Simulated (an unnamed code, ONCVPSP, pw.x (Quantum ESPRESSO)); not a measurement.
**From atom to crystal: ONCV potential for thorium**

thorium (Th), optimised norm-conserving Vanderbilt (ONCV), made with ONCVPSP 4.0.1.1 (patched build) (PBE, scalar-relativistic). Core [Xe] 4f14 5d10, reference 6s2 6p6 6d2 7s2. Waves: 6s+7s: rc 2.90 bohr, ncon 4, nbas 9, qcut 3.5 1/bohr, 2 projectors; 6p: rc 2.70 bohr, ncon 4, nbas 8, qcut 5.3 1/bohr, 2 projectors, debl 0.7 Ha; 6d: rc 2.95 bohr, ncon 4, nbas 7, qcut 3.5 1/bohr, 2 projectors, debl 1.5 Ha; f scattering state at 0.15 Ha: rc 2.80 bohr, ncon 3, nbas 8, qcut 6.5 1/bohr, 2 projectors, debl 0.5 Ha. Local part: polynomial inside 1.85 bohr (lpopt 5, dvloc0 2 Ha). Core correction: polynomial model core, fcfact 0.55.

In the p channel the program set the typed energies aside and used -0.857, 0.250 Ha. In the f channel the program set the typed energies aside and used -0.140, 0.360 Ha.

Atomic tests: cutoffs needed: 8.3 Ha and 11 Ha (the cutoffs (Ha) at which the residual kinetic energy of the hardest occupied pseudo-wave falls to 1 and 0.1 mHa per electron); ghost test: no bound ghost flagged; GHOST(+) flagged for s at 44.7 eV; configuration tests: 1 of 4 tests not solved or not reliable.

Crystal test: bcc Th in pw.x 7.5, no spin, 12³ k-points, Fermi–Dirac smearing 0.01 Ry, cutoffs 50/200 Ry. The reference is all-electron LAPW (unnamed code) with the same functional, mesh and smearing; V0 and B0 come from Birch–Murnaghan fits to the pressures at five volumes. Errors are pseudo minus all-electron; Δ is the rms difference of the E(V) curves that follow from these fits, minima aligned, over ±6 % about the mean V0. Mesh and smearing are coarse, so the numbers serve the comparison and aren't converged zero-temperature values; the lattice is a test structure that the element need not adopt.

```csv
V (Å³/atom),P all-electron (GPa),P pseudo (GPa)
31.235,2.92,2.54
32.057,1.19,0.86
32.879,-0.33,-0.63
33.701,-1.69,-1.95
34.523,-2.89,-3.11
```

All-electron: a0 = 4.029 Å (V0 = 32.69 Å³/atom), B0 = 58.8 GPa.

Pseudopotential: mean pressure error (GPa): -0.30; a0 (Å): 4.022; a0 error (%): -0.17; B0 error (%): -0.7; Δ (meV/atom): 2.2. The generator flags a localised state at positive energy (s at 45 eV). Atomic configuration tests: 1 of 4 tests not solved or not reliable.

Question: At the middle volume, how do free energy and pressure move when the wave cutoff is lowered (ecutrho kept at four times it)?

Answer:

| cutoff (Ry) | shift of F (meV/atom) | shift of P (GPa) |
| --- | --- | --- |
| 22 | +160.0 | -2.16 |
| 30 | +3.5 | -0.39 |
| 40 | +0.2 | +0.00 |

The run at the middle volume (72 k-points, 6 iterations) took about 30 s on one core of a shared host (Neoverse-N1, 64 threads, 124 GiB, load 61).
